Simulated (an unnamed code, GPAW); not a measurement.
# K₂Se with PBE in single-zeta orbitals from a Python script

These are simulated results from GPAW 26.7.0, not measurements. The cell was built from a prototype and was relaxed with r2SCAN in plane waves (unnamed code). Not every such cell is a known phase. All runs are without spin polarisation.

The symmetry is Fm-3m (No. 225, cubic); conventional cell a = 7.681 Å, 37.76 Å³ an atom. Se has 8 K at 3.33 Å; K has 4 Se at 3.33 Å.

The basis is minimal: single zeta, one radial function for each shell that the log's basis lists. It describes the filled bands fairly and the empty ones poorly.

run.py reads:

```python
import json
from ase import Atoms
from gpaw import GPAW, PW, FermiDirac

atoms = Atoms(['Se', 'K', 'K'],
              cell=[[-0.0, 3.840498, 3.840498], [3.840498, -0.0, 3.840498], [3.840498, 3.840498, -0.0]],
              scaled_positions=[[-0.0, 0.0, 0.0], [0.25, 0.25, 0.25], [0.75, 0.75, 0.75]],
              pbc=True)
calc = GPAW(mode='lcao', basis='sz(dzp)', h=0.2, xc='PBE', kpts={'size': (4, 4, 4), 'gamma': True},
            occupations=FermiDirac(0.02), maxiter=100, legacy_gpaw=True, txt='gpaw.txt')
atoms.calc = calc
res = {'energy': atoms.get_potential_energy(force_consistent=True)}
res['electrons'] = calc.get_number_of_electrons()
res['k'] = calc.get_ibz_k_points().tolist()
res['levels'] = [calc.get_eigenvalues(kpt=i).tolist() for i in range(len(res['k']))]
points = [[0.0, 0.0, 0.0], [0.5, 0.0, 0.5], [0.625, 0.25, 0.625], [0.375, 0.375, 0.75], [0.5, 0.5, 0.5], [0.5, 0.25, 0.75], [0.0, 0.5, 0.5]]
bands = calc.fixed_density(kpts=points, symmetry='off', txt='bands.txt')
res['points'] = [bands.get_eigenvalues(kpt=i).tolist() for i in range(len(points))]
json.dump(res, open('results.json', 'w'))
print('free energy (eV):', round(res['energy'], 5))
```

Command: `python run.py`.

The log gpaw.txt, trimmed of paths, versions and times, then the last line on the terminal. An iter line gives the energy in eV and the logarithms of the changes of orbitals (plane waves alone) and density (c: converged):

```
___ ___ ___ _ _ _
 |   |   |_  | | | |

 | | | | | . | | | |

 |__ |  _|___|_____|  26.7.0
 |___|_|

Input parameters:
  basis: sz(dzp)
  h: 0.2
  kpts: {gamma: True,
         size: (4, 4, 4)}
  maxiter: 100
  mode: lcao
  occupations: {fixmagmom: False,
                name: fermi-dirac,
                width: 0.02}
  xc: PBE

System changes: positions, numbers, cell, pbc, initial_charges, initial_magmoms

Initialize ...

species:
  Se:
    name:    Selenium
    Z:       34.0
    valence: 6
    core:    28
    charge:  0.0  # [|e|]
    compensation charges:
      type: gauss
      rc: 0.27  # [Å]
      lmax: 2
    cutoffs:
      filter: 1.77  # [Å]
      core: 2.67  # [Å]
    projectors
    | kind |    occ | energy [eV] | rcut [Å] |

    |------|--------|-------------|----------|

    |   4s |  2.000 |     -17.277 |    0.847 |

    |   4p |  4.000 |      -6.512 |    1.005 |

    |    s |        |       9.935 |    0.847 |

    |    p |        |      20.699 |    1.005 |

    |    d |        |       0.000 |    0.847 |

    LCAO basis set for Se:
      Name: sz(dzp)
      Number of radial functions: 2
      Number of spherical harmonics: 4
        l=0, rc=5.7344 Bohr: 4s-sz confined orbital
        l=1, rc=7.2656 Bohr: 4p-sz confined orbital
      Number of RI-basis functions 0

  K:
    name:    Potassium
    Z:       19.0
    valence: 9
    core:    10
    charge:  0.0  # [|e|]
    compensation charges:
      type: gauss
      rc: 0.35  # [Å]
      lmax: 2
    cutoffs:
      filter: 1.91  # [Å]
      core: 1.27  # [Å]
    projectors
    | kind |    occ | energy [eV] | rcut [Å] |

    |------|--------|-------------|----------|

    |   3s |  2.000 |     -35.338 |    1.122 |

    |   4s |  1.000 |      -2.319 |    1.122 |

    |   3p |  6.000 |     -18.813 |    1.106 |

    |    p |        |       8.398 |    1.106 |

    |    d |        |       0.000 |    0.937 |

    LCAO basis set for K:
      Name: sz(dzp)
      Number of radial functions: 4
      Number of spherical harmonics: 8
        l=0, rc=4.2656 Bohr: 3s-sz confined orbital
        l=0, rc=13.1094 Bohr: 4s-sz confined orbital
        l=1, rc=5.0312 Bohr: 3p-sz confined orbital
        l=1, rc=16.0000 Bohr: 4p-sz confined orbital
      Number of RI-basis functions 0

Reference energy: -98868.038567  # eV

Spin-paired calculation

Convergence criteria:
 Maximum [total energy] change in last 3 cyles: 0.0005 eV / valence electron
 Maximum integral of absolute [dens]ity change: 0.0001 electrons / valence electron
 Maximum integral of absolute [eigenst]ate change: 4e-08 eV^2 / valence electron
 Maximum number of scf [iter]ations: 100
 (Square brackets indicate name in SCF output, whereas a 'c' in
 the SCF output indicates the quantity has converged.)

Symmetries present (total): 48

  ( 1  0  0)  ( 1  0  0)  ( 1  0  0)  ( 1  0  0)  ( 1  0 -1)  ( 1  0 -1)
  ( 1  0 -1)  ( 1 -1  0)  ( 0  1  0)  ( 0  0  1)  ( 1  0  0)  ( 1 -1  0)
  ( 1 -1  0)  ( 1  0 -1)  ( 0  0  1)  ( 0  1  0)  ( 1 -1  0)  ( 1  0  0)

  ( 1  0 -1)  ( 1  0 -1)  ( 1 -1  0)  ( 1 -1  0)  ( 1 -1  0)  ( 1 -1  0)
  ( 0  1 -1)  ( 0  0 -1)  ( 1  0  0)  ( 1  0 -1)  ( 0 -1  1)  ( 0 -1  0)
  ( 0  0 -1)  ( 0  1 -1)  ( 1  0 -1)  ( 1  0  0)  ( 0 -1  0)  ( 0 -1  1)

  ( 0  1  0)  ( 0  1  0)  ( 0  1  0)  ( 0  1  0)  ( 0  1 -1)  ( 0  1 -1)
  ( 1  0  0)  ( 0  1 -1)  ( 0  0  1)  (-1  1  0)  ( 1  0 -1)  ( 0  1  0)
  ( 0  0  1)  (-1  1  0)  ( 1  0  0)  ( 0  1 -1)  ( 0  0 -1)  (-1  1  0)

  ( 0  1 -1)  ( 0  1 -1)  ( 0  0  1)  ( 0  0  1)  ( 0  0  1)  ( 0  0  1)
  ( 0  0 -1)  (-1  1  0)  ( 1  0  0)  ( 0  1  0)  ( 0 -1  1)  (-1  0  1)
  ( 1  0 -1)  ( 0  1  0)  ( 0  1  0)  ( 1  0  0)  (-1  0  1)  ( 0 -1  1)

  ( 0  0 -1)  ( 0  0 -1)  ( 0  0 -1)  ( 0  0 -1)  ( 0 -1  1)  ( 0 -1  1)
  ( 1  0 -1)  ( 0  1 -1)  ( 0 -1  0)  (-1  0  0)  ( 1 -1  0)  ( 0  0  1)
  ( 0  1 -1)  ( 1  0 -1)  (-1  0  0)  ( 0 -1  0)  ( 0 -1  0)  (-1  0  1)

  ( 0 -1  1)  ( 0 -1  1)  ( 0 -1  0)  ( 0 -1  0)  ( 0 -1  0)  ( 0 -1  0)
  ( 0 -1  0)  (-1  0  1)  ( 1 -1  0)  ( 0  0 -1)  ( 0 -1  1)  (-1  0  0)
  ( 1 -1  0)  ( 0  0  1)  ( 0 -1  1)  (-1  0  0)  ( 1 -1  0)  ( 0  0 -1)

  (-1  1  0)  (-1  1  0)  (-1  1  0)  (-1  1  0)  (-1  0  1)  (-1  0  1)
  ( 0  1  0)  ( 0  1 -1)  (-1  0  1)  (-1  0  0)  ( 0  0  1)  ( 0 -1  1)
  ( 0  1 -1)  ( 0  1  0)  (-1  0  0)  (-1  0  1)  ( 0 -1  1)  ( 0  0  1)

  (-1  0  1)  (-1  0  1)  (-1  0  0)  (-1  0  0)  (-1  0  0)  (-1  0  0)
  (-1  1  0)  (-1  0  0)  ( 0  0 -1)  ( 0 -1  0)  (-1  1  0)  (-1  0  1)
  (-1  0  0)  (-1  1  0)  ( 0 -1  0)  ( 0  0 -1)  (-1  0  1)  (-1  1  0)

64 k-points: 4 x 4 x 4 Monkhorst-Pack grid + [1/8,1/8,1/8]
8 k-points in the irreducible part of the Brillouin zone
       k-points in crystal coordinates                weights
   0:     0.00000000    0.00000000    0.00000000          1/64
   1:     0.25000000    0.25000000    0.00000000          6/64
   2:     0.25000000    0.25000000    0.25000000          8/64
   3:     0.50000000    0.25000000   -0.25000000          6/64
   4:     0.50000000    0.25000000    0.25000000         12/64
   5:     0.50000000    0.50000000    0.00000000          3/64
   6:     0.50000000    0.50000000    0.25000000         24/64
   7:     0.50000000    0.50000000    0.50000000          4/64

Wave functions: LCAO
  Diagonalizer: Serial LAPACK
  Atomic Correction: dense with blas
  Data-type: complex

Occupation numbers: Fermi-Dirac:
  width: 0.0200  # eV

Eigensolver
   LCAO using direct dense diagonalizer

Densities:
  Coarse grid: 24*24*24 grid
  Fine grid: 48*48*48 grid
  Total Charge: 0.000000

Density mixing:
  Method: separate
  Backend: msr1
  Linear mixing parameter: 0.05
  old densities: 10
  Width of damping distribution: 1.1
  Damping of long wavelength oscillations: 20

Hamiltonian:
  XC and Coulomb potentials evaluated on a 48*48*48 grid
  Using the PBE Exchange-Correlation functional
  Interpolation: tri-quintic (5. degree polynomial)
  Poisson solver: FastPoissonSolver using
    Stencil: 12*3+1=37 point O(h^6) finite-difference Laplacian
    FFT axes: [np.int64(0), np.int64(1), np.int64(2)]
    FST axes: []

XC parameters: PBE with 2 nearest neighbor stencil

Total number of cores used: 1

Number of atoms: 3
Number of atomic orbitals: 20
Number of bands in calculation: 14
Number of valence electrons: 24
Bands to converge: occupied
Positions:
   0 Se     0.000000    0.000000    0.000000    ( 0.0000,  0.0000,  0.0000)
   1 K      1.920249    1.920249    1.920249    ( 0.0000,  0.0000,  0.0000)
   2 K      5.760747    5.760747    5.760747    ( 0.0000,  0.0000,  0.0000)

Unit cell:
           periodic     x           y           z      points  spacing
  1. axis:    yes   -0.000000    3.840498    3.840498    24     0.1848
  2. axis:    yes    3.840498   -0.000000    3.840498    24     0.1848
  3. axis:    yes    3.840498    3.840498   -0.000000    24     0.1848

  Lengths:   5.431284   5.431284   5.431284
  Angles:   60.000000  60.000000  60.000000

Effective grid spacing dv^(1/3) = 0.2016

iter:   1    -8.327448        c
iter:   2    -8.156926        c -1.15
iter:   3    -7.505631        c -1.19
iter:   4    -7.499209        c -1.81
iter:   5    -7.499124c       c -1.99
iter:   6    -7.498869c       c -3.12
iter:   7    -7.498850c       c -3.37
iter:   8    -7.498849c       c -4.43c

Converged after 8 iterations.

Energy contributions relative to reference atoms: (reference = -98868.038567)

Kinetic:        +14.411690
Potential:      -11.651398
External:        +0.000000
XC:             -10.449144
Entropy (-ST):   -0.000000
Local:           +0.190003
SIC:             +0.000000
--------------------------
Free energy:     -7.498849
Extrapolated:    -7.498849

Showing only first 2 kpts
 Kpt  Band  Eigenvalues  Occupancy
  0    10      1.91209    2.00000
  0    11      1.91209    2.00000
  0    12      3.45967    0.00000
  0    13      9.48398    0.00000

  1    10      1.70476    2.00000
  1    11      1.70578    2.00000
  1    12      4.91427    0.00000
  1    13      8.09732    0.00000

Fermi level: 2.47853

Gap: 1.548 eV
Transition (v -> c):
  (s=0, k=0, n=11, [0.00, 0.00, 0.00]) -> (s=0, k=0, n=12, [0.00, 0.00, 0.00])
No difference between direct/indirect transitions

free energy (eV): -7.49885
```

The gap in the log is over the mesh alone; results.json adds the listed points. PBE in single-zeta orbitals gives a gap of 1.55 eV. On the same cell, plane-wave PBE (unnamed code, 6×6×6 k points and the special points) gives a gap of 2.15 eV and r2SCAN a gap of 2.54 eV; on shared hosts these took about 2 and 5.1 core-seconds on the 3-atom cell. Semilocal gaps usually lie below measured ones.

Spin-orbit coupling is left out.
